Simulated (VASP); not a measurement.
Write the native input for VASP 6.6.1 that does the following.

```yaml
Task: single point
Functional: PBE
Potentials_or_basis: VASP PAW PBE potentials, release 64 (Be, Se)
Cutoff: 520 eV
k_mesh: 8 × 8 × 8
Occupations: fermi-dirac, width 0.02 eV
Spin: no spin polarisation
Dipole_correction: no
Further_INCAR_settings: ALGO = Fast; EDIFF = 1e-06; NBANDS = 11
```

The structure of BeSe lies in POSCAR:

```
BeSe
1.0
    0.0000000000      2.4739224082      2.5810353763
    2.4739224082      0.0000000000      2.5810353763
    2.4739224082      2.4739224082      0.0000000000
Be Se
1 1
Direct
    0.0000000000      0.0000000000      0.0000000000
    0.2500000000      0.2500000000      0.2500000000
```

The cell was built by a generator and needn't be a form met in nature.

The cell isn't the ideal one: biaxial_xy strain -4.2%.

One way to write it, as run:

INCAR

```
ALGO = Fast ; EDIFF = 1E-6
ENCUT = 520 ; GGA = PE
ISIF = 2 ; ISMEAR = -1
LASPH = T ; LCHARG = F
LREAL = F ; LWAVE = F
NBANDS = 11 ; NELM = 80
PREC = Accurate ; SIGMA = 0.02
```

KPOINTS

```
k-points
0
Gamma
  8 8 8
```

Potentials or basis: VASP PAW PBE potentials, release 64 (Be, Se).

Command:

```console
$ cat potpaw_PBE.64/Be/POTCAR potpaw_PBE.64/Se/POTCAR > POTCAR
$ mpirun -np 1 vasp_std > vasp.out
```

It gave:

```yaml
Pressure: 8.7 GPa
Band_gap_on_the_k_mesh: 2.25 eV, indirect (least direct gap 4.83 eV)
```

It took 14 s on 1 thread of AMD EPYC 9R45 (Zen 5) (shared host), peak memory 0.13 GiB.
